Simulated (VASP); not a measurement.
# CuI: optical spectrum of independent particles, by functional and spin-orbit coupling

CuI, F-43m (no. 216), 2 atoms in the cell.

| Functional | Spin-orbit coupling | ε at zero frequency, electronic | Refractive index at 1064 nm | Direct gap on the mesh (eV) |
|---|---|---|---|---|
| r2SCAN | no | 5.82 | 2.49 | 1.61 |
| TB-mBJ | no | 5.00 | 2.28 | 2.19 |
| RPBE | no | 6.49 | – | 1.27 |
| TB-mBJ | yes | 5.03 | 2.29 | 2.08 |

Limits: rows 1, 2, 4: the 8×8×8 mesh is coarse for a spectrum: peaks stand apart that a denser mesh merges; rows 1, 2, 3: spin-orbit coupling is left out, which can matter with atoms this heavy; the pull between electron and hole is left out; rows 1, 3: the onset follows the functional's gap, which semilocal functionals usually make too small; row 3: the 8×8×8 mesh is coarse for a spectrum: peaks stand apart that a denser mesh merges, and ε at zero frequency comes out too high.

## Input of the first row

INCAR:
```
ALGO     = Normal         # electronic algorithm
CSHIFT   = 0.1          
EDIFF    = 1E-7           # SCF threshold, eV
ENCUT    = 340            # plane-wave cutoff, eV
ISMEAR   = 0              # smearing method
KPAR     = 4            
LASPH    = T              # aspherical terms in the spheres
LCHARG   = F              # write CHGCAR
LMIXTAU  = T            
LOPTICS  = T              # frequency-dependent dielectric function
LWAVE    = T              # write WAVECAR
METAGGA  = R2SCAN         # meta-GGA
NBANDS   = 25             # bands
NEDOS    = 2000           # points of the DOS
PREC     = Accurate       # precision mode
SIGMA    = 0.02           # smearing width, eV
```

KPOINTS:
```
k-points
0
Gamma
  8 8 8
```

POSCAR:
```
CuI
1.0
    0.0000000000      3.0315000000      3.0315000000
    3.0315000000      0.0000000000      3.0315000000
    3.0315000000      3.0315000000      0.0000000000
I Cu
1 1
Direct
    0.0000000000      0.0000000000      0.0000000000
    0.7500000000      0.7500000000      0.7500000000
```

Commands:
```
cat potpaw_PBE.64/I/POTCAR potpaw_PBE.64/Cu/POTCAR > POTCAR
mpirun -np 4 vasp_std > vasp.out
```

Changes of row 3 against the first:
```
- METAGGA = R2SCAN
- LMIXTAU = True
+ GGA = RP
```

VASP 6.6.1 took 52 s on 4 cores (AMD EPYC 9R45 (Zen 5)), a shared host.
